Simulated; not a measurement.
# Calculated with an electronic-structure code: LaSb$_{2}$Pd, settings compared

Input:

```yaml
crystal:
  lattice:
    - [4.471846, 0.0, 0.0]
    - [0.0, 4.471846, 0.0]
    - [0.0, 0.0, 9.772897]
  atoms:
    - { symbol: Sb, position: [0.75, 0.25, 0.5] }
    - { symbol: Sb, position: [0.25, 0.75, 0.5] }
    - { symbol: Pd, position: [0.75, 0.25, 0.0] }
    - { symbol: Pd, position: [0.25, 0.75, 0.0] }
    - { symbol: La, position: [0.25, 0.25, 0.2546] }
    - { symbol: La, position: [0.75, 0.75, 0.7454] }
    - { symbol: Sb, position: [0.25, 0.25, 0.6545] }
    - { symbol: Sb, position: [0.75, 0.75, 0.3455] }
  symmetry: { tolerance: 0.0003 }
kpoints:
  mp_grid: { grid: [4, 4, 2], shift: [0, 0, 0] }
magnetization:
  spin_polarized: false
scf:
  occupations: { method: cold, width: 0.0536 }
hamiltonian:
  pseudopotentials: { kind: paw }
  xc: pbe
basis:
  ecutwfc: 420
output:
  forces: true
  stress: true
  eigenvalues: true
```

Launch command:

```bash
dft run input.yaml --threads 1 --pin off --max-ram 2560MiB --backend cpu --events-out ev --progress --plain --runs-dir out
```

Origin of the cell: a known structure type with other elements, at an estimated volume, so it need not be a known compound.

Output of this run (shortened):

```
Pseudopotentials: kind: paw
Pseudopotential: Sb, paw, valence charge 15, recommended cutoff 420 eV (normal), Sb.paw
Pseudopotential: Pd, paw, valence charge 18, recommended cutoff 420 eV (normal), Pd.paw
Pseudopotential: La, paw, valence charge 11, recommended cutoff 420 eV (normal), La.paw
Functional definition: PBE
  exchange = pbe_x(kappa = kappa, mu = beta*pi^2/3)
  correlation = pbe_c(beta = beta)
Crystal: 8 atoms, lattice volume = 195.433 Å³
Basis set: ecut = 420 eV, 3865 PW (Γ), exchange–correlation on 60×60×144 points (8 copies of the dense FFT grid, shifted against one another)
Bands: 71, of which v1, the nominal top of the filled ones, is band 59 counted from 1 (58 counted from 0)
Symmetry: 16 space group operations
Space group: P4/nmm (ITA 129), of the structure as read, at distance tolerance 1.7e-3 Å
[… 7 lines left out …]
Initial density: superposition of atomic densities (neutral atoms: chi_scale 0, normalization atom), corrected by the library's trained network
Functional: x = pbe(κ = 0.804, μ = 0.219515), c = pbe(β = 0.066725)
SCF iter   1: F=—  HF=-52380.149654 eV  Δρ=5.00e-3  dr2=1.40e-1  defer=3
SCF iter   2: F=—  HF=-52380.137365 eV  S|Δr|=    0.00e0  Δρ=3.19e-3  dr2=7.75e-2  defer=14
SCF iter   3: F=—  HF=-52380.126310 eV  S|Δr|=    0.00e0  Δρ=9.98e-4  dr2=3.94e-3  defer=14
SCF iter   4: F=—  HF=-52380.126140 eV  S|Δr|=    0.00e0  Δρ=3.16e-4  dr2=3.95e-4  defer=14
SCF iter   5: F=—  HF=-52380.126150 eV  S|Δr|=    0.00e0  Δρ=8.72e-5  dr2=2.81e-5  defer=14
SCF iter   6: F=—  HF=-52380.126169 eV  S|Δr|=    0.00e0  Δρ=2.86e-5  dr2=2.35e-6  defer=32
SCF iter   7: F=—  HF=-52380.126169 eV  S|Δr|=    0.00e0  Δρ=1.00e-5  dr2=4.37e-7  defer=32
SCF iter   8: F=-52380.126169 eV  HF=-52380.126169 eV  S|Δr|=    0.00e0  Δρ=3.00e-6  dr2=2.40e-8
SCF 1 converged in 8 iterations: F = -52380.126169 eV  dr2 = 2.40e-8
SCF converged after 8 iterations
Stability not checked: this state was not tested for a lower state beside it, because cold or Methfessel-Paxton smearing, or corrected tetrahedra, fill the levels in a way that the test cannot read (fill_not_monotonic; […]
Free energy (F): -52380.126169 eV
Harris-Foulkes:  -52380.126169 eV  (|F-HF|=5.76e-9)
Internal energy: -52380.122294 eV  (E = F + TS)
E sigma→0 (E₀):  -52380.124878 eV
Entropy (-TS):   -0.003875 eV (-0.484 meV/atom)
Fermi energy:    13.729438 eV
--- Per-component energies (eV) ---
  E_band       = -983.527669
  E_kinetic    = 2271.092359
  E_local      = -12154.076444  (includes V_loc(G=0)·N_el)
  E_nonlocal   = 2086.018688
  E_hartree    = 5353.402743
  E_xc         = -1179.566246
  E_vxc        = -1116.491504  (∫ρ·V_xc dr)
  E_paw        = -36643.644634  (= ΣΔE_a)
  E_vpaw       = -2776.873072  (= ΣTr[D̂ρ^β])
  E_aug_tail   = 0.000392  (compensation charges beyond the density's cutoff)
  E_ewald      = -12113.349153
  E_smearing   = -0.003875  (= −TS)
  Σ components = -52380.126169   (vs F -52380.126169, Δ=0.00e0)
--- Forces (eV/Å), atoms counted from 1 ---
  atom   1  Sb     0.000000     0.000000     0.000000
  atom   2  Sb     0.000000     0.000000    -0.000000
  atom   3  Pd    -0.000000     0.000000     0.000000
  atom   4  Pd    -0.000000     0.000000    -0.000000
  atom   5  La     0.000000     0.000000    -2.476807
  atom   6  La     0.000000     0.000000     2.476807
  atom   7  Sb     0.000000     0.000000     5.295119
  atom   8  Sb     0.000000     0.000000    -5.295119
  max |Σ_I F_I| component: 0.0 eV/Å
--- Stress (GPa, compression-positive) ---
       20.933997       0.000000       0.000000
        0.000000      20.933997       0.000000
        0.000000       0.000000      11.050979
  P = ⅓ Tr σ = 17.6397 GPa (176.397 kbar)
```

The same input was run again with these changes:

1. `scf.n_extra_bands` default → 32; `scf.occupations.method` cold → fermi_dirac; `scf.occupations.width` 0.0536 → 0.005
2. `scf.initial_density.chi_scale` default → 0.0; `basis.xc_grid` default → 2; `hamiltonian.dispersion` default → d3bjatm
3. `hamiltonian.dispersion` default → d4
4. `scf.mixing.algorithm` default → broyden; `scf.mixing.beta` default → 0.5; `scf.occupations.method` cold → methfessel_paxton; `scf.occupations.width` 0.0536 → 0.01

```json
{"run": "base", "end": "converged", "SCF iterations": "8", "P (GPa)": "17.64", "max force component (eV/Å)": "5.295", "moment (μB)": "–", "ΔE(σ→0) (meV/atom)": "0"}
{"run": "1", "end": "converged", "SCF iterations": "9", "P (GPa)": "17.66", "max force component (eV/Å)": "5.235", "moment (μB)": "–", "ΔE(σ→0) (meV/atom)": "0.42"}
{"run": "2", "end": "converged", "SCF iterations": "11", "P (GPa)": "14.51", "max force component (eV/Å)": "5.260", "moment (μB)": "–", "ΔE(σ→0) (meV/atom)": "–"}
{"run": "3", "end": "converged", "SCF iterations": "8", "P (GPa)": "14.33", "max force component (eV/Å)": "5.259", "moment (μB)": "–", "ΔE(σ→0) (meV/atom)": "–"}
{"run": "4", "end": "converged", "SCF iterations": "13", "P (GPa)": "17.66", "max force component (eV/Å)": "5.199", "moment (μB)": "–", "ΔE(σ→0) (meV/atom)": "0.48"}
```

Energies are compared only where functional, datasets, charge and starting cell are the same.

Caveats of the base run: no spin-orbit coupling, though heavy elements are present; the given cell is far from equilibrium, with atoms too close or a volume far off; the k mesh is coarse if the cell is a metal.

Time of the base run: 9.9 s on 1 thread of Intel(R) Xeon(R) Platinum 8488C (Sapphire Rapids), on a shared host, peak memory 0.54 GiB, from the program's own first density.
